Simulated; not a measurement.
MgCd$_{3}$O$_{4}$: relaxed-ion elastic tensor

Level of theory: DFT PBE, scalar-relativistic, plane waves, PAW. Cutoff 420 eV, 8×8×8 k-points (Γ-centred), Fermi-Dirac smearing of 0.15 eV. No spin polarisation.

Relaxed structure:
```
CELL_PARAMETERS angstrom
4.68076 0.00000 0.00000
0.00000 4.68076 0.00000
0.00000 0.00000 4.68076
ATOMIC_POSITIONS crystal
Mg 0.50000 0.50000 0.50000
Cd 0.00000 0.00000 0.50000
Cd 0.00000 0.50000 0.00000
Cd 0.50000 0.00000 0.00000
O 0.00000 0.00000 0.00000
O 0.50000 0.50000 0.00000
O 0.50000 0.00000 0.50000
O 0.00000 0.50000 0.50000
```

It was reached by relaxing an invented guess, and it needn't be the stable form of this composition. In a metal, frequencies and elastic constants depend on the k mesh and the smearing, soft modes and shear constants most. A semilocal functional can close a gap that the real compound has.

(1) Give the relaxed-ion elastic constants (GPa, Voigt order xx yy zz yz xz xy, on the Cartesian axes of the cell above).

(2) Is the crystal stable against homogeneous strain?

(3) And the moduli of a polycrystal (Hill averages)?

Results:

(1)
C11 = 189.8, C12 = 100.0, C13 = 100.0, C22 = 189.8, C23 = 100.0, C33 = 189.8, C44 = 58.0, C55 = 58.0, C66 = 58.0 GPa; the others vanish.

(2) Yes: the least eigenvalue of the tensor is 58.0 GPa.

(3) B = 130 GPa, G = 52 GPa, E = 138 GPa, ν = 0.32.

Cost: the PBE elastic-constant run behind this (8 atoms in its input) needed 61 s (wall time) on one thread of Intel Xeon 6975P-C (Granite Rapids), with a peak memory of 0.81 GiB. The command was `dft run input.yaml --threads 1 --pin off --max-ram 2048MiB --backend cpu --events-out ev --progress --plain --runs-dir out`. The host was shared, so the time is rough. The program was a development build.
